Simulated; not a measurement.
# ZnCdS2: the cell at several levels of theory, part 2 of 2

The system is ZnCdS2 as one 4-atom ordering (P3m1) on the wurtzite lattice, a generated structure that needn't be the ground state.

Plane waves. The steps go on from the part before.

## Step 3: Relaxation with r2SCAN

The cell of step 2 is the starting point.

The input, input.yaml:

```yaml
crystal:
  lattice:
    - [4.0057182346, 0.0, 0.0]
    - [-2.0028591173, 3.4690537515, 0.0]
    - [0.0, 0.0, 6.6248375433]
  atoms:
    - { symbol: Zn, position: [0.3333333333, 0.6666666667, -0.0005499305] }
    - { symbol: Cd, position: [0.6666666667, 0.3333333333, 0.5052537561] }
    - { symbol: S, position: [0.3333333333, 0.6666666667, 0.3542803598] }
    - { symbol: S, position: [0.6666666667, 0.3333333333, 0.8910158146] }
kpoints:
  mp_grid: { grid: [6, 6, 4] }
hamiltonian:
  xc: r2scan
scf:
  occupations: { method: fermi_dirac, width: 0.02 }
relax:
  f_tol: 0.005
  cell: {}
```

On the command line:

```bash
$ dft run input.yaml --threads 2 --pin off --max-ram 2211MiB --backend cpu --events-out ev --progress --plain --runs-dir out
```

Output:

```text
Warning: RAYON_NUM_THREADS=2 ignored (pool sized by the plan → 2); use --threads N
Engine: dft, x86_64-unknown-linux-gnu
Pseudopotentials: kind: paw
Pseudopotential: Zn, paw, valence charge 12, recommended cutoff 500 eV (meta_gga), Zn.paw
Pseudopotential: Cd, paw, valence charge 20, recommended cutoff 500 eV (meta_gga), Cd.paw
Pseudopotential: S, paw, valence charge 6, recommended cutoff 500 eV (meta_gga), S.paw
Functional definition: r2SCAN
  parameter k0 = 0.174
  parameter k1 = 0.065
  parameter a1 = 4.9479
  exchange = r2scan_x(k0 = k0, k1 = k1, a1 = a1)
  correlation = r2scan_c
Crystal: 4 atoms, lattice volume = 92.059 Å³
Basis set: ecut = 500 eV, 2311 PW (Γ), exchange–correlation on 120×120×200 points (64 copies of the dense FFT grid, shifted against one another)
Bands: 27, of which v1, the nominal top of the filled ones, is band 22 counted from 1 (21 counted from 0)
Symmetry: 6 space group operations
Space group: P3m1 (ITA 156), of the structure as read, at distance tolerance 4.5e-5 Å
k-points: 24 of 144 (time reversal used)
Non-local potential: Zn, projectors of the file, l = 0: 2, l = 1: 2, l = 2: 3, l = 3: 1
Non-local potential: Cd, projectors of the file, l = 0: 3, l = 1: 2, l = 2: 2, l = 3: 1
Non-local potential: S, projectors of the file, l = 0: 2, l = 1: 2, l = 2: 2
PAW form: soft (Blöchl's): semilocal exchange-correlation on the pseudo side does not see the compensation charge
PAW frozen core: Zn, regenerated for the run's functional (the file was generated under x = pbe(κ = 0.804, μ = 0.2195149727645171), c = pbe(β = 0.06672455060314922))
PAW frozen core: Cd, regenerated for the run's functional (the file was generated under x = pbe(κ = 0.804, μ = 0.2195149727645171), c = pbe(β = 0.06672455060314922))
PAW frozen core: S, regenerated for the run's functional (the file was generated under x = pbe(κ = 0.804, μ = 0.2195149727645171), c = pbe(β = 0.06672455060314922))
PAW one-centre angular grid: Zn, 590 points (default); XC on 261 of its mesh's 2673 points in the sphere
PAW one-centre angular grid: Cd, 590 points (default); XC on 160 Gauss nodes
PAW one-centre angular grid: S, 302 points (default); XC on 160 Gauss nodes
Initial density: superposition of atomic densities (neutral atoms: chi_scale 0, normalization atom), corrected by the library's trained network
Initial wavefunctions: pseudopotential atomic-orbital guess
Functional: x = r2scan, c = r2scan; τ floored in thin density (d = 2e-4 eV/Å³)
SCF iter   1: F=—  HF=-13408.899647 eV  |F-HF|=—  |Δ(HF+E_count)|=         —  Δρ=1.12e-2  dr2=5.75e-2  dr2_τ=2.14e-2  ethr=1.77e-3  ⟨swp⟩=6.2  Hψ=2918  notcnv=0
preconditioner: auto → Resta (q_TF=auto, 2.412 Å⁻¹)  ε∞=4.9  [insulator: Δε(μ)=1.767 eV  Ē_g=11.727 eV  σ=0.020 eV  W_gap=1.00  n_scr=22 (ndim 8)  ℏωp=23.2 eV  f_vac=0.086  D(μ)=0.00/eV (n_scr^D=0)  ε∞_Penn≈4.9]
SCF iter   2: F=—  HF=-13408.907148 eV  |F-HF|=—  |Δ(HF+E_count)|=   7.50e-3  Δρ=3.00e-3  dr2=4.38e-3  dr2_τ=7.02e-4  ethr=1.31e-4  ⟨swp⟩=2.1  Hψ=1203  notcnv=0  defer=24
SCF iter   3: F=—  HF=-13408.906204 eV  |F-HF|=—  |Δ(HF+E_count)|=   9.44e-4  Δρ=2.75e-3  dr2=3.42e-3  dr2_τ=1.84e-4  ethr=9.95e-6  ⟨swp⟩=2.0  Hψ=995  notcnv=0
automatic band count: iteration 3 solves 26 bands in place of 27: the levels show a gap, and the empty bands left out lie too high to hold charge; the band table lists the bands solved (type scf.n_extra_bands for more)
SCF iter   4: F=—  HF=-13408.906402 eV  |F-HF|=—  |Δ(HF+E_count)|=   1.98e-4  Δρ=1.10e-3  dr2=6.40e-4  dr2_τ=3.17e-5  ethr=7.77e-6  ⟨swp⟩=1.3  Hψ=636  notcnv=0
SCF iter   5: F=—  HF=-13408.906479 eV  |F-HF|=—  |Δ(HF+E_count)|=   7.70e-5  Δρ=2.59e-4  dr2=4.86e-5  dr2_τ=3.29e-6  ethr=1.45e-6  ⟨swp⟩=2.0  Hψ=1153  notcnv=0
SCF iter   6: F=—  HF=-13408.906500 eV  |F-HF|=—  |Δ(HF+E_count)|=   2.11e-5  Δρ=5.89e-5  dr2=3.45e-6  dr2_τ=6.32e-8  ethr=1.10e-7  ⟨swp⟩=2.7  Hψ=1013  notcnv=0
SCF iter   7: F=—  HF=-13408.906501 eV  |F-HF|=—  |Δ(HF+E_count)|=   8.04e-7  Δρ=1.36e-5  dr2=2.28e-7  dr2_τ=7.20e-9  ethr=7.84e-9  ⟨swp⟩=2.0  Hψ=1008  notcnv=0
SCF iter   8: F=-13408.906501 eV  HF=-13408.906501 eV  |F-HF|=5.68e-9  |Δ(HF+E_count)|=   7.31e-8  Δρ=3.43e-6  dr2=1.37e-8  dr2_τ=6.14e-10  ethr=2.27e-10  ⟨swp⟩=4.5  Hψ=2291  notcnv=0
SCF 1 converged in 8 iterations: F = -13408.906501 eV  dr2 = 1.37e-8
relax step   1: F+E_penalty+E_count = -13408.90650103 eV  Δ(F+E_penalty+E_count) = +0.000e0 eV  max|allowed force component| = 3.912e-2 eV/Å  Δτ_max = 0.0000 Å  P = -1.745 GPa  Ω = 92.059 Å³  (8 SCF iters, dr2 threshold 1.00e-7 eV, accepted)
Crystal: 4 atoms, lattice volume = 89.966 Å³
Basis set: ecut = 500 eV, 2273 PW (Γ), exchange–correlation on 120×120×200 points (64 copies of the dense FFT grid, shifted against one another)
Initial density: handed on by an earlier stage of this run
Initial wavefunctions: those handed on with the density
iter 1 solved again at ethr=2.03e-6 eV; its pass at ethr=3.10e-3 eV (dr2=8.92e-4 eV) is discarded
SCF iter   1: F=—  HF=-13408.898026 eV  |F-HF|=—  |Δ(HF+E_count)|=         —  Δρ=1.08e-3  dr2=9.40e-4  dr2_τ=1.54e-2  ethr=2.03e-6  ⟨swp⟩=2.3  Hψ=3691  notcnv=0
automatic band count: iteration 1 solves 26 bands in place of 27: the levels show a gap, and the empty bands left out lie too high to hold charge; the band table lists the bands solved (type scf.n_extra_bands for more)
preconditioner: auto → Resta (q_TF=auto, 2.422 Å⁻¹)  ε∞=5.3  [insulator: Δε(μ)=1.863 eV  Ē_g=11.285 eV  σ=0.020 eV  W_gap=1.00  n_scr=22 (ndim 8)  ℏωp=23.5 eV  f_vac=0.074  D(μ)=0.00/eV (n_scr^D=0)  ε∞_Penn≈5.3]
SCF iter   2: F=—  HF=-13408.920227 eV  |F-HF|=—  |Δ(HF+E_count)|=   2.22e-2  Δρ=5.87e-4  dr2=5.13e-4  dr2_τ=2.28e-5  ethr=2.03e-6  ⟨swp⟩=3.0  Hψ=1349  notcnv=0
SCF iter   3: F=—  HF=-13408.920148 eV  |F-HF|=—  |Δ(HF+E_count)|=   7.90e-5  Δρ=3.25e-4  dr2=1.70e-4  dr2_τ=1.98e-6  ethr=1.17e-6  ⟨swp⟩=2.1  Hψ=1044  notcnv=0
SCF iter   4: F=—  HF=-13408.920134 eV  |F-HF|=—  |Δ(HF+E_count)|=   1.46e-5  Δρ=1.07e-4  dr2=1.30e-5  dr2_τ=7.60e-7  ethr=3.86e-7  ⟨swp⟩=2.0  Hψ=1056  notcnv=0
SCF iter   5: F=—  HF=-13408.920134 eV  |F-HF|=—  |Δ(HF+E_count)|=   6.94e-7  Δρ=8.60e-5  dr2=4.73e-6  dr2_τ=5.01e-8  ethr=2.96e-8  ⟨swp⟩=2.0  Hψ=871  notcnv=0
SCF iter   6: F=—  HF=-13408.920134 eV  |F-HF|=—  |Δ(HF+E_count)|=   2.14e-7  Δρ=4.65e-5  dr2=1.84e-6  dr2_τ=2.68e-8  ethr=1.07e-8  ⟨swp⟩=2.1  Hψ=871  notcnv=0
SCF iter   7: F=—  HF=-13408.920134 eV  |F-HF|=—  |Δ(HF+E_count)|=   2.80e-7  Δρ=2.26e-5  dr2=4.64e-7  dr2_τ=9.89e-9  ethr=4.19e-9  ⟨swp⟩=2.9  Hψ=1227  notcnv=0
SCF iter   8: F=-13408.920134 eV  HF=-13408.920134 eV  |F-HF|=2.18e-9  |Δ(HF+E_count)|=   4.55e-8  Δρ=2.29e-6  dr2=7.10e-9  dr2_τ=2.19e-10  ethr=9.09e-10  ⟨swp⟩=4.0  Hψ=2272  notcnv=0
SCF 2 converged in 8 iterations: F = -13408.920134 eV  dr2 = 7.10e-9
relax step   2: F+E_penalty+E_count = -13408.92013386 eV  Δ(F+E_penalty+E_count) = -1.363e-2 eV  max|allowed force component| = 9.512e-2 eV/Å  Δτ_max = 0.0028 Å  P = -0.271 GPa  Ω = 89.966 Å³  energy of the carried Pulay correction = +5.499e-4 eV  (8 SCF iters, dr2 threshold 4.00e-7 eV, accepted)
Crystal: 4 atoms, lattice volume = 89.510 Å³
Basis set: ecut = 500 eV, 2249 PW (Γ), exchange–correlation on 120×120×200 points (64 copies of the dense FFT grid, shifted against one another)
iter 1 solved again at ethr=5.27e-7 eV; its pass at ethr=3.10e-3 eV (dr2=2.32e-4 eV) is discarded
SCF iter   1: F=—  HF=-13408.919462 eV  |F-HF|=—  |Δ(HF+E_count)|=         —  Δρ=5.50e-4  dr2=1.60e-4  dr2_τ=2.60e-3  ethr=5.27e-7  ⟨swp⟩=2.0  Hψ=3215  notcnv=0
automatic band count: iteration 1 solves 26 bands in place of 27: the levels show a gap, and the empty bands left out lie too high to hold charge; the band table lists the bands solved (type scf.n_extra_bands for more)
preconditioner: auto → Resta (q_TF=auto, 2.424 Å⁻¹)  ε∞=5.3  [insulator: Δε(μ)=1.884 eV  Ē_g=11.296 eV  σ=0.020 eV  W_gap=1.00  n_scr=22 (ndim 8)  ℏωp=23.5 eV  f_vac=0.075  D(μ)=0.00/eV (n_scr^D=0)  ε∞_Penn≈5.3]
SCF iter   2: F=—  HF=-13408.921291 eV  |F-HF|=—  |Δ(HF+E_count)|=   1.83e-3  Δρ=2.85e-4  dr2=6.11e-5  dr2_τ=2.87e-6  ethr=3.65e-7  ⟨swp⟩=2.0  Hψ=1248  notcnv=0
SCF iter   3: F=—  HF=-13408.921291 eV  |F-HF|=—  |Δ(HF+E_count)|=   2.15e-7  Δρ=1.48e-4  dr2=1.71e-5  dr2_τ=5.94e-7  ethr=1.39e-7  ⟨swp⟩=2.2  Hψ=1056  notcnv=0
SCF iter   4: F=—  HF=-13408.921294 eV  |F-HF|=—  |Δ(HF+E_count)|=   3.13e-6  Δρ=5.41e-5  dr2=2.66e-6  dr2_τ=7.41e-8  ethr=3.88e-8  ⟨swp⟩=2.0  Hψ=888  notcnv=0
SCF iter   5: F=—  HF=-13408.921293 eV  |F-HF|=—  |Δ(HF+E_count)|=   5.50e-7  Δρ=2.17e-5  dr2=4.26e-7  dr2_τ=1.09e-8  ethr=6.05e-9  ⟨swp⟩=2.2  Hψ=991  notcnv=0
SCF iter   6: F=-13408.921293 eV  HF=-13408.921293 eV  |F-HF|=8.86e-10  |Δ(HF+E_count)|=   1.52e-8  Δρ=9.63e-6  dr2=1.03e-7  dr2_τ=1.90e-9  ethr=9.09e-10  ⟨swp⟩=4.0  Hψ=2209  notcnv=0
SCF 3 converged in 6 iterations: F = -13408.921293 eV  dr2 = 1.03e-7
relax step   3: F+E_penalty+E_count = -13408.92129329 eV  Δ(F+E_penalty+E_count) = -1.159e-3 eV  max|allowed force component| = 2.477e-2 eV/Å  Δτ_max = 0.0105 Å  P = +0.022 GPa  Ω = 89.510 Å³  energy of the carried Pulay correction = +6.712e-4 eV  (6 SCF iters, dr2 threshold 4.00e-7 eV, accepted)
Crystal: 4 atoms, lattice volume = 89.534 Å³
iter 1 solved again at ethr=1.57e-8 eV; its pass at ethr=3.10e-3 eV (dr2=6.93e-6 eV) is discarded
SCF iter   1: F=—  HF=-13408.921243 eV  |F-HF|=—  |Δ(HF+E_count)|=         —  Δρ=1.14e-4  dr2=7.56e-6  dr2_τ=1.64e-4  ethr=1.57e-8  ⟨swp⟩=2.7  Hψ=3141  notcnv=0
automatic band count: iteration 1 solves 26 bands in place of 27: the levels show a gap, and the empty bands left out lie too high to hold charge; the band table lists the bands solved (type scf.n_extra_bands for more)
preconditioner: auto → Resta (q_TF=auto, 2.424 Å⁻¹)  ε∞=5.3  [insulator: Δε(μ)=1.885 eV  Ē_g=11.294 eV  σ=0.020 eV  W_gap=1.00  n_scr=22 (ndim 8)  ℏωp=23.5 eV  f_vac=0.075  D(μ)=0.00/eV (n_scr^D=0)  ε∞_Penn≈5.3]
SCF iter   2: F=—  HF=-13408.921332 eV  |F-HF|=—  |Δ(HF+E_count)|=   8.92e-5  Δρ=5.23e-5  dr2=1.41e-6  dr2_τ=1.35e-7  ethr=1.57e-8  ⟨swp⟩=2.1  Hψ=1155  notcnv=0
SCF iter   3: F=—  HF=-13408.921332 eV  |F-HF|=—  |Δ(HF+E_count)|=   2.22e-7  Δρ=2.44e-5  dr2=3.79e-7  dr2_τ=2.06e-8  ethr=3.21e-9  ⟨swp⟩=2.0  Hψ=1152  notcnv=0
SCF iter   4: F=—  HF=-13408.921333 eV  |F-HF|=—  |Δ(HF+E_count)|=   1.58e-7  Δρ=1.07e-5  dr2=7.69e-8  dr2_τ=1.39e-9  ethr=8.62e-10  ⟨swp⟩=2.0  Hψ=909  notcnv=0
SCF iter   5: F=-13408.921333 eV  HF=-13408.921333 eV  |F-HF|=3.87e-9  |Δ(HF+E_count)|=   2.64e-8  Δρ=3.10e-6  dr2=1.23e-8  dr2_τ=3.49e-10  ethr=8.71e-11  ⟨swp⟩=5.0  Hψ=2318  notcnv=0
SCF 4 converged in 5 iterations: F = -13408.921333 eV  dr2 = 1.23e-8
relax step   4: F+E_penalty+E_count = -13408.92133252 eV  Δ(F+E_penalty+E_count) = -3.923e-5 eV  max|allowed force component| = 4.745e-3 eV/Å  Δτ_max = 0.0021 Å  P = +0.004 GPa  Ω = 89.534 Å³  energy of the carried Pulay correction = +6.651e-4 eV  (5 SCF iters, dr2 threshold 3.83e-8 eV, accepted)
Basis set: ecut = 500 eV, 2249 PW (Γ), exchange–correlation on 120×120×192 points (64 copies of the dense FFT grid, shifted against one another)
Initial wavefunctions: pseudopotential atomic-orbital guess (no wavefunctions were taken with the density)
iter 1 solved again at ethr=1.27e-7 eV; its pass at ethr=3.10e-3 eV (dr2=5.60e-5 eV) is discarded
SCF iter   1: F=—  HF=-13408.920705 eV  |F-HF|=—  |Δ(HF+E_count)|=         —  Δρ=3.91e-5  dr2=2.15e-7  dr2_τ=1.68e-6  ethr=1.27e-7  ⟨swp⟩=3.0  Hψ=4763  notcnv=0
preconditioner: auto → Resta (q_TF=auto, 2.424 Å⁻¹)  ε∞=5.0  [insulator: Δε(μ)=1.884 eV  Ē_g=11.727 eV  σ=0.020 eV  W_gap=1.00  n_scr=22 (ndim 8)  ℏωp=23.5 eV  f_vac=0.075  D(μ)=0.00/eV (n_scr^D=0)  ε∞_Penn≈5.0]
SCF iter   2: F=—  HF=-13408.920713 eV  |F-HF|=—  |Δ(HF+E_count)|=   8.72e-6  Δρ=2.85e-5  dr2=2.50e-7  dr2_τ=4.98e-8  ethr=4.90e-10  ⟨swp⟩=2.0  Hψ=1176  notcnv=0
SCF iter   3: F=—  HF=-13408.920713 eV  |F-HF|=—  |Δ(HF+E_count)|=   9.51e-8  Δρ=7.88e-6  dr2=9.77e-9  dr2_τ=8.11e-9  ethr=4.90e-10  ⟨swp⟩=2.0  Hψ=851  notcnv=0
SCF iter   4: F=—  HF=-13408.920713 eV  |F-HF|=—  |Δ(HF+E_count)|=   3.60e-9  Δρ=9.44e-7  dr2=7.83e-10  dr2_τ=5.54e-11  ethr=2.22e-11  ⟨swp⟩=2.0  Hψ=1088  notcnv=0
SCF iter   5: F=—  HF=-13408.920713 eV  |F-HF|=—  |Δ(HF+E_count)|=   1.30e-9  Δρ=5.26e-7  dr2=2.18e-10  dr2_τ=1.15e-11  ethr=1.78e-12  ⟨swp⟩=2.0  Hψ=1032  notcnv=0
SCF iter   6: F=-13408.920713 eV  HF=-13408.920713 eV  |F-HF|=3.64e-12  |Δ(HF+E_count)|=  8.37e-11  Δρ=1.60e-7  dr2=2.87e-11  dr2_τ=1.58e-12  ethr=1.00e-12  ⟨swp⟩=3.2  Hψ=3038  notcnv=0
SCF 5 converged in 6 iterations: F = -13408.920713 eV  dr2 = 2.87e-11
relax step   5: F+E_penalty+E_count = -13408.92071337 eV  Δ(F+E_penalty+E_count) = +6.191e-4 eV  max|allowed force component| = 4.804e-3 eV/Å  Δτ_max = 0.0000 Å  P = -0.003 GPa  Ω = 89.534 Å³  stress off target by 9.09e-3 GPa  SCF on the basis re-selected at this cell (its energy is not comparable with the rows above)  (6 SCF iters)
basis re-selected at this cell: Δ(F+E_penalty+E_count) = +6.191e-4 eV, ΔP = -0.006 GPa vs the last step (what re-selecting the basis moved, of the pressure what is left beyond the Pulay correction that the steps carried, after the strain that the cell walked since its last selection, with what the two solves' SCF thresholds leave and, on support functions, any second-order correction that the steps lacked; it is no measure of the basis error at this ecutwfc). The dense FFT grid was sized anew with the basis: this SCF ran on 30×30×48 points, the steps before it on 30×30×50, so part of this shift can come from that change (see relax.cell in the input reference). This SCF's stress stands 9.09e-3 GPa from its target on what of the cell is left free (relax.cell.stress_tol is 5.00e-2 GPa) and its largest allowed force component is 4.80e-3 eV/Å (relax.f_tol is 5.00e-3 eV/Å): within both
SCF converged after 6 iterations
Free energy (F): -13408.920713 eV
Harris-Foulkes:  -13408.920713 eV  (|F-HF|=3.64e-12)
Internal energy: -13408.920713 eV  (E = F + TS)
E sigma→0 (E₀):  -13408.920713 eV
Fermi energy:    7.120942 eV
--- Per-component energies (eV) ---
  E_band       = -540.131455
  E_kinetic    = 849.147347
  E_local      = -6165.750956  (includes V_loc(G=0)·N_el)
  E_nonlocal   = 710.335371
  E_hartree    = 2754.500969
  E_xc         = -475.426604
  E_vxc        = -487.983118  (∫ρ·V_xc dr)
  E_paw        = -7176.506387  (= ΣΔE_a)
  E_vpaw       = -983.896255  (= ΣTr[D̂ρ^β])
  E_aug_tail   = -0.000050  (compensation charges beyond the density's cutoff)
  E_vtau       = 29.014451  (kinetic-family band-sum trace: ∫τ·v_τ [+ j·A + Jᵃ·Aᵃ] dr)
  E_ewald      = -3904.253481
  E_core_change = -0.966923  (= ΣΔE_core)
  E_smearing   = -0.000000  (= −TS)
  E_closure    = 0.000000  (closes the sum)
  Σ components = -13408.920713   (vs F -13408.920713, Δ=0.00e0)
--- Forces (eV/Å), atoms counted from 1 ---
  atom   1  Zn    -0.00000000    -0.00000000     0.00480299
  atom   2  Cd     0.00000000     0.00000000     0.00430757
  atom   3  S      0.00000000    -0.00000000    -0.00441532
  atom   4  S      0.00000000     0.00000000    -0.00469729
  max |Σ_I F_I| component: 2.05e-6 eV/Å
--- Stress (GPa, compression-positive) ---
        0.000681       0.000000      -0.000000
        0.000000       0.000681      -0.000000
       -0.000000      -0.000000      -0.009093
  P = ⅓ Tr σ = -0.0026 GPa (-0.026 kbar)
--- Relaxed structure (4 steps of the walk, 4 accepted, 1 SCFs on fresh bases) ---
  F+E_penalty+E_count = -13408.92071337 eV   max|allowed force component| = 4.804e-3 eV/Å   (the final SCF, on the basis selected at the relaxed cell)
  cell:  # Å, volume = 89.5335 Å³
    - [3.965304304702012, -1.8224713938369502e-33, 0.0]
    - [-1.982652152351006, 3.434054261607732, 4.3403429430163915e-33]
    - [0.0, 8.288734894057186e-33, 6.5750963322660425]
  atoms:
    - { symbol: Zn, position: [0.3333333333333332, 0.6666666666666665, -0.0007104833579664399] }
    - { symbol: Cd, position: [0.6666666666666665, 0.33333333333333326, 0.5061328560304784] }
    - { symbol: S, position: [0.3333333333333332, 0.6666666666666665, 0.35309033184000793] }
    - { symbol: S, position: [0.6666666666666665, 0.33333333333333326, 0.8914872954874797] }
```

It took 15 s on 2 threads of Intel Xeon 6975P-C (Granite Rapids), shared host; peak memory 0.61 GiB.

Step by step:

| step | energy change (meV/atom) | largest force (eV/Å) | pressure (GPa) | volume (Å³/atom) |
| --- | --- | --- | --- | --- |
| 1 | 0.0 | 0.0391 | -1.75 | 23.015 |
| 2 | -3.4 | 0.0951 | -0.27 | 22.491 |
| 3 | -3.7 | 0.0248 | 0.02 | 22.378 |
| 4 | -3.7 | 0.0047 | 0.00 | 22.383 |
| 5 | -3.6 | 0.0048 | 0.00 | 22.383 |

Step 5 solves the same cell on a plane-wave basis chosen anew, so the energy can jump there without a move.

The table lists every geometry solved, with passes on a fresh basis, whose energies don't compare exactly with the rows above.

```
                       before   after   change
                a (Å)   4.006   3.965  -1.01 %
                c (Å)   6.625   6.575  -0.75 %
     volume (Å³/atom)  23.015  22.383  -2.74 %
shortest distance (Å)   2.351   2.326  -1.04 %
          space group    P3m1    P3m1     same
```

## Step 4: Results

This closing draws on all 2 parts.

| level | a (Å) | c (Å) | volume (Å³/atom) | space group | SCF geometries |
| --- | --- | --- | --- | --- | --- |
| PBE | 4.006 | 6.625 | 23.015 | P3m1 | 9 |
| r2SCAN | 3.965 | 6.575 | 22.383 | P3m1 | 5 |

**Reading.** From the start to the first minimum the volume moved by +23.2 %. The volume runs from r2SCAN (least) to PBE (most), a spread of 2.8 %, or 0.9 % in length if all axes shared it alike. The meshes differ: PBE 12×12×4, r2SCAN 6×6×4.
